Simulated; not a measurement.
An input:

```yaml
crystal:
  lattice:
    - [4.3988778704, 0.0, 0.0]
    - [0.0, 4.3988778704, 0.0]
    - [0.0, 0.0, 4.3988778704]
  atoms:
    - { symbol: Ni, position: [0.0, 1.0, 0.0] }
    - { symbol: Ni, position: [0.5, 0.5, 0.5] }
    - { symbol: Ni, position: [0.25, 0.0, 0.5] }
    - { symbol: Ni, position: [0.75, 0.0, 0.5] }
    - { symbol: Ni, position: [0.5, 0.25, 0.0] }
    - { symbol: Ni, position: [0.5, 0.75, 0.0] }
    - { symbol: Ni, position: [1.0, 0.5, 0.25] }
    - { symbol: Ni, position: [1.0, 0.5, 0.75] }
hamiltonian:
  xc: r2scan
  pseudopotentials:
    kind: paw
    paw:
      Ni: "pseudopotentials/Ni.paw"
basis:
  ecutwfc: 500
  fft_grid_basis: typed
kpoints:
  mp_grid: { grid: [8, 8, 8], shift: [0, 0, 0] }
magnetization:
  spin_polarized: false
scf:
  occupations: { method: fermi_dirac, width: 0.1 }
```

Output

```
Engine: dft, x86_64-unknown-linux-gnu
Pseudopotentials: kind: paw
Pseudopotential: Ni, paw, valence charge 18, recommended cutoff 500 eV (meta_gga) 
Functional definition: r2SCAN
  parameter k0 = 0.174
  parameter k1 = 0.065
  parameter a1 = 4.9479
  exchange = r2scan_x(k0 = k0, k1 = k1, a1 = a1)
  correlation = r2scan_c
Crystal: 8 atoms, lattice volume = 85.119 Å³
Basis set: ecut = 500 eV, 2109 PW (Γ), exchange–correlation on 144×144×144 points (64 copies of the dense FFT grid, shifted against one another)
Bands: 87, of which v1, the nominal top of the filled ones, is band 72 counted from 1 (71 counted from 0)
Symmetry: 48 space group operations
Space group: Pm-3n (ITA 223), of the structure as read, at distance tolerance 4.4e-5 Å
k-points: 35 of 512
Non-local potential: Ni, projectors of the file, l = 0: 3, l = 1: 2, l = 2: 3, l = 3: 1
PAW form: soft (Blöchl's): semilocal exchange-correlation on the pseudo side does not see the compensation charge
PAW frozen core: Ni, regenerated for the run's functional (the file was generated under x = pbe(κ = 0.804, μ = 0.2195149727645171), c = pbe(β = 0.06672455060314922))
PAW one-centre angular grid: Ni, 590 points (default); XC on 160 Gauss nodes
Initial density: superposition of atomic densities (neutral atoms: chi_scale 0, normalization atom), corrected by the library's trained network
Initial wavefunctions: pseudopotential atomic-orbital guess
Functional: x = r2scan, c = r2scan; τ floored in thin density (d = 2e-4 eV/Å³)
SCF iter   1: F=—  HF=-46760.268026 eV  |F-HF|=—  |Δ(HF+E_count)|=         —  Δρ=2.80e-2  dr2=3.50e-1  dr2_τ=2.62e-1  ethr=1.77e-3  ⟨swp⟩=5.7  Hψ=10208  notcnv=0  defer=42
SCF iter   2: F=—  HF=-46760.726401 eV  |F-HF|=—  |Δ(HF+E_count)|=   4.58e-1  Δρ=4.27e-2  dr2=1.20e0  dr2_τ=1.00e-2  ethr=2.43e-4  ⟨swp⟩=3.1  Hψ=6698  notcnv=0  defer=118  recentre
SCF iter   3: F=—  HF=-46760.734102 eV  |F-HF|=—  |Δ(HF+E_count)|=   7.70e-3  Δρ=4.18e-2  dr2=1.13e0  dr2_τ=7.55e-3  ethr=2.43e-4  ⟨swp⟩=3.0  Hψ=5154  notcnv=0  defer=118
SCF iter   4: F=—  HF=-46760.676025 eV  |F-HF|=—  |Δ(HF+E_count)|=   5.81e-2  Δρ=7.03e-3  dr2=2.67e-2  dr2_τ=6.57e-4  ethr=2.43e-4  ⟨swp⟩=2.0  Hψ=3553  notcnv=0  defer=118
SCF iter   5: F=—  HF=-46760.669711 eV  |F-HF|=—  |Δ(HF+E_count)|=   6.31e-3  Δρ=6.22e-3  dr2=2.49e-2  dr2_τ=2.57e-4  ethr=1.85e-5  ⟨swp⟩=2.1  Hψ=3851  notcnv=0  defer=118
SCF iter   6: F=—  HF=-46760.669309 eV  |F-HF|=—  |Δ(HF+E_count)|=   4.02e-4  Δρ=2.63e-3  dr2=2.55e-3  dr2_τ=1.64e-5  ethr=1.73e-5  ⟨swp⟩=1.8  Hψ=3439  notcnv=0  defer=118
SCF iter   7: F=—  HF=-46760.669464 eV  |F-HF|=—  |Δ(HF+E_count)|=   1.56e-4  Δρ=9.13e-4  dr2=5.72e-4  dr2_τ=2.64e-6  ethr=1.77e-6  ⟨swp⟩=2.0  Hψ=5119  notcnv=0  defer=118
SCF iter   8: F=—  HF=-46760.669472 eV  |F-HF|=—  |Δ(HF+E_count)|=   7.56e-6  Δρ=4.93e-4  dr2=1.70e-4  dr2_τ=5.91e-7  ethr=3.97e-7  ⟨swp⟩=1.5  Hψ=3014  notcnv=0  defer=118
SCF iter   9: F=—  HF=-46760.669473 eV  |F-HF|=—  |Δ(HF+E_count)|=   1.64e-6  Δρ=1.57e-4  dr2=1.52e-5  dr2_τ=8.96e-8  ethr=1.18e-7  ⟨swp⟩=1.5  Hψ=3008  notcnv=0  defer=118
SCF iter  10: F=—  HF=-46760.669465 eV  |F-HF|=—  |Δ(HF+E_count)|=   8.32e-6  Δρ=1.35e-5  dr2=7.73e-8  dr2_τ=1.10e-9  ethr=6.94e-11  ⟨swp⟩=4.0  Hψ=12516  notcnv=0
SCF iter  11: F=—  HF=-46760.669465 eV  |F-HF|=—  |Δ(HF+E_count)|=   4.78e-8  Δρ=3.95e-5  dr2=1.15e-6  dr2_τ=3.76e-9  ethr=5.36e-11  ⟨swp⟩=2.0  Hψ=5526  notcnv=0  defer=118  recentre
SCF iter  12: F=-46760.669465 eV  HF=-46760.669465 eV  |F-HF|=9.86e-9  |Δ(HF+E_count)|=   4.69e-8  Δρ=5.16e-6  dr2=1.36e-8  dr2_τ=1.45e-10  ethr=5.36e-11  ⟨swp⟩=2.0  Hψ=8497  notcnv=0
SCF 1 converged in 12 iterations: F = -46760.669465 eV  dr2 = 1.36e-8
SCF converged after 12 iterations
Free energy (F): -46760.669465 eV
Harris-Foulkes:  -46760.669465 eV  (|F-HF|=9.86e-9)
Internal energy: -46760.057018 eV  (E = F + TS)
E sigma→0 (E₀):  -46760.363242 eV
Entropy (-TS):   -0.612447 eV (-76.556 meV/atom)
Fermi energy:    18.295673 eV
--- Per-component energies (eV) ---
  E_band       = -2399.560602
  E_kinetic    = 2264.329823
  E_local      = -27396.756285  (includes V_loc(G=0)·N_el)
  E_nonlocal   = 5136.319551
  E_hartree    = 11483.253369
  E_xc         = -629.882594
  E_vxc        = -934.774105  (∫ρ·V_xc dr)
  E_paw        = -13163.867836  (= ΣΔE_a)
  E_vpaw       = -4504.324842  (= ΣTr[D̂ρ^β])
  E_aug_tail   = 0.001913  (compensation charges beyond the density's cutoff)
  E_vtau       = 69.132818  (kinetic-family band-sum trace: ∫τ·v_τ [+ j·A + Jᵃ·Aᵃ] dr)
  E_ewald      = -24451.054412
  E_core_change = -2.400549  (= ΣΔE_core)
  E_smearing   = -0.612447  (= −TS)
  E_closure    = 0.000000  (closes the sum)
  Σ components = -46760.669465   (vs F -46760.669465, Δ=0.00e0)
```

Timing: the run behind this (8 atoms in its input) took 33 s of wall time on 2 threads (processor not recorded). The program was a development build.
